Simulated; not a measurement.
```
Tl Cl
1.0
     3.72243    0.00000    0.00000
     0.00000    3.72243    0.00000
     0.00000    0.00000    3.72243
Tl Cl
1 1
Direct
  0.00000 0.00000 0.00000
  0.50000 0.50000 0.50000
```

PBE, hard PAW set made for 700 eV, wave cutoff 700 eV, 4×4×4 mesh, fixed fractional positions. No spin-orbit coupling. The pressure is 4.6 GPa and the gap on the mesh 1.83 eV.

The cell is scaled evenly to 1.128 times its volume. What pressure and gap follow, and what mean bulk modulus do the two pressures imply?

0.5 GPa, gap 2.15 eV; B = −ΔP/Δln V ≈ 34 GPa over this range.

The cell is a model at fixed atoms and needn't be the relaxed known crystal. The mesh is coarse, so these values aren't converged.
